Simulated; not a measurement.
A crystal relaxed with r2SCAN has space group P3m1 (No. 156) and a = 4.251 Å, c = 6.929 Å.

```csv
atom,site,x,y,z
S,1c,0.6667,0.3333,0.0028
Se,1b,0.3333,0.6667,0.4980
Xx,1c,0.6667,0.3333,0.6352
Xx,1b,0.3333,0.6667,0.1139
```

The r2SCAN gap is direct at Γ: 1.22 eV. With HSE06 the gap is 1.69 eV and direct, at Γ. Meshes: r2SCAN 12×12×4, HSE06 6×6×4.

Problem. Which element is Xx?
A. Hg
B. Zn
C. Mg
D. Cd

Solution. D. Xx is Cd: an ordered 4-atom cell of Cd2SeS on the wurtzite lattice (P3m1). S has 4 Cd at 2.55–2.57 Å; Se has 4 Cd at 2.63–2.66 Å; Cd has 1 S at 2.55 Å and 3 Se at 2.63 Å; Cd has 3 S at 2.57 Å and 1 Se at 2.66 Å.

(Calculated; spin-unpolarised; the phase may be known or hypothetical.)

The runs are scalar-relativistic, without spin-orbit coupling.

The meshes of the hybrids are coarse, so their gaps aren't converged to the digits shown.

Cost: 6 timed runs behind this (inputs of 4 atoms) took 21 s to 4.5 min of wall time each (median 45 s), on 2 threads of Arm Neoverse V1. The hosts were shared, so the times are rough. The program was a development build.
